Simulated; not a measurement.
The guess for CdS5 was proposed by analogy with related compounds (C2, No. 5). Its size is a guess.

Space group C2 (No. 5). a = 5.940 Å, b = 5.940 Å, c = 7.650 Å, α = 90.00°, β = 90.00°, γ = 90.00°
```tsv
atom	site	symmetry	x	y	z
Cd	2a	2	0.0000	0.0000	0.0000
S	4c	1	0.4410	0.6870	0.7060
S	2b	2	0.5000	0.4800	0.5000
S	4c	1	0.2500	0.7500	0.1900
```

The calculation used an electronic-structure code, DFT PBE, scalar-relativistic, plane waves, PAW. Cutoff 420 eV, Gaussian smearing, Γ-centred meshes. Cell and atoms relax first on a coarse mesh, the cell is then made exact in the group found at 0.06 to 0.08 Å, and last on a converged mesh; the steps can't lower the symmetry of their start. No spin polarisation.

A guess keeps its type if space group and coordination stay and the shape of the cell changes little (axis ratios within about 15 %, angles within 6°); the volume may change.

Question: Will the relaxed cell still be of the starting type?

Answer: It doesn't keep its type. The symmetry stays C2 (No. 5). The volume per atom grows by 29.9 %, from 22.5 to 29.2 Å³. The shortest distance goes from 2.03 Å (S–S) to 2.08 Å (S–S). Counting neighbours within 15 % of an atom's shortest distance, the start has Cd 6, S 1/2 and the end Cd 4, S 1/2. In detail, at the end Cd has 4 S at 2.56–2.64 Å; around S on a site of symmetry 1 lie 2 S at 2.08–2.10 Å; S on a site of symmetry 2 has 2 S at 2.08 Å; 1 more site not described.

```cif
data_structure
_symmetry_space_group_name_H-M 'C2'
_symmetry_Int_Tables_number 5
_cell_length_a 5.9627
_cell_length_b 6.6389
_cell_length_c 9.2361
_cell_angle_alpha 90.000
_cell_angle_beta 106.415
_cell_angle_gamma 90.000
_cell_volume 350.71
loop_
_atom_site_label
_atom_site_type_symbol
_atom_site_symmetry_multiplicity
_atom_site_Wyckoff_symbol
_atom_site_fract_x
_atom_site_fract_y
_atom_site_fract_z
_atom_site_occupancy
Cd1 Cd 2 a 0.50000 0.46780 0.00000 1
S1 S 4 c 0.44703 0.74177 0.67134 1
S2 S 2 b 0.50000 0.56226 0.50000 1
S3 S 4 c 0.76552 0.17020 0.14384 1
```

The last run used a 6×6×4 mesh (in the run's order of axes) for its 6-atom cell and Gaussian smearing of 0.02 eV. A later test with randomly moved atoms led to a structure 12 meV/atom lower, so this end is a saddle point or a shallow minimum. Another cell of the same search, in P1, lies 35 meV/atom lower, so this cell isn't the stable form at this level.

In counts of neighbours, a slash parts the counts of unlike sites.

Time and hardware: 3 of the runs behind this (PBE cell relaxation; inputs of 6 to 12 atoms) took 39 s to 2.9 min of wall time each, on 1 to 4 threads of Intel Xeon 6975P-C (Granite Rapids). Launch command of the longest: `dft run input.yaml --threads 4 --pin off --max-ram 10240MiB --backend cpu --events-out ev --progress --plain --runs-dir out`. The hosts were shared, so the times are rough. The program was a development build.
